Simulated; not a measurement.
GaSb with arsenic replacing Sb: Gradients around a point defect

Defect: arsenic replacing Sb, neutral cell, 54 atoms; a supercell of GaSb (zinc blende type, F-43m) built from an entry of the Crystallography Open Database (COD), with the ions relaxed around the defect (PBE).

```cif
data_Ga27Sb26As
_symmetry_space_group_name_H-M 'F-43m'
_symmetry_Int_Tables_number 216
_cell_length_a 18.3540
_cell_length_b 18.3540
_cell_length_c 18.3540
_cell_angle_alpha 90.000
_cell_angle_beta 90.000
_cell_angle_gamma 90.000
loop_
_atom_site_label
_atom_site_type_symbol
_atom_site_symmetry_multiplicity
_atom_site_Wyckoff_symbol
_atom_site_fract_x
_atom_site_fract_y
_atom_site_fract_z
Ga1 Ga 16 e 0.4207 0.0793 0.4207
Ga3 Ga 24 g 0.7500 0.0833 0.7500
Ga5 Ga 48 h 0.7497 0.9165 0.5835
Ga14 Ga 4 d 0.7500 0.7500 0.7500
Ga18 Ga 16 e 0.0832 0.5832 0.9168
As As 4 a 0.5000 0.0000 0.5000
Sb29 Sb 48 h 0.6656 0.0002 0.6656
Sb32 Sb 16 e 0.8334 0.8334 0.6666
Sb36 Sb 16 e 0.1666 0.6666 0.8334
Sb42 Sb 24 f 0.0000 0.6669 0.0000
```

One atom of each set is listed; the run and its k-mesh use a cell of 54 atoms with edges of 12.98, 12.98, 12.98 Å.

Method: Kohn–Sham DFT, r2SCAN, plane waves and PAW, scalar-relativistic, 500 eV cutoff, Γ-centred 2×2×2 k-points, Fermi–Dirac smearing 0.01 eV.

Conventions: |V_zz| ≥ |V_yy| ≥ |V_xx|, η = (V_xx − V_yy)/V_zz, C_Q = eQV_zz/h.

Moments used: Q(75As) = 311.0 mb; Q(69Ga) = 171.0 mb; Q(121Sb) = -543.0 mb.

Task: What gradients do the nuclei at and around the defect feel?

Result: The run is not spin-polarised.

```tsv
site	atoms alike	distance (Å)	V_zz (10²¹ V/m²)	η	C_Q (MHz)
As	1	0.00	0.00	–	0
Ga1	4	2.52	0.27	0.00	1.12
Sb29	12	4.30	2.13	0.14	-28.0
Ga5	12	5.07	0.16	0.56	0.653
Sb42	6	6.11	-0.10	0.83	1.36
Ga3	6	6.67	-0.60	0.54	-2.49
Sb36	4	7.49	-0.48	0.00	6.31
Ga18	4	7.95	0.15	0.00	0.610
```

The nearest sites are listed, then the nearest (where missing) and the farthest of each element: 8 of 10 sites, with |V_zz| up to 0.19 on the others.

In the pure host every site is cubic and has no gradient, so all of these come from the defect and its images.

The impurity has 4 Ga at 2.52 Å.

The defect repeats with the cell of 54 atoms, so it feels its images. Ga3, Sb36 and Ga18 lie about as near to a second image as to the first, so V_zz and η there (zeros too) aren't those beside a lone defect. The relaxation keeps the site symmetry -43m of the start, so the impurity can't leave its site; a start off the site could end lower. Without spin–orbit coupling (the program notes it for Sb) the gradients can shift by some per cent, and by up to a factor of two as the program warns. With these PAW files V_zz is typically within 2 to 3 % of all-electron values, but misses above 10 % occur on Sb. With a gap of 0.3 eV on this mesh, small gradients can still move by 0.1 × 10²¹ V/m² or more as the k-mesh gets denser.

The run took 2.9 min of wall time (11 min of CPU time) and 7.6 GiB at its peak, on 4 threads of Arm Neoverse V2 (aarch64; 8 cores open to the job, memory cap 10.0 GiB, no GPU), a shared host with a load of 0.5 a core.
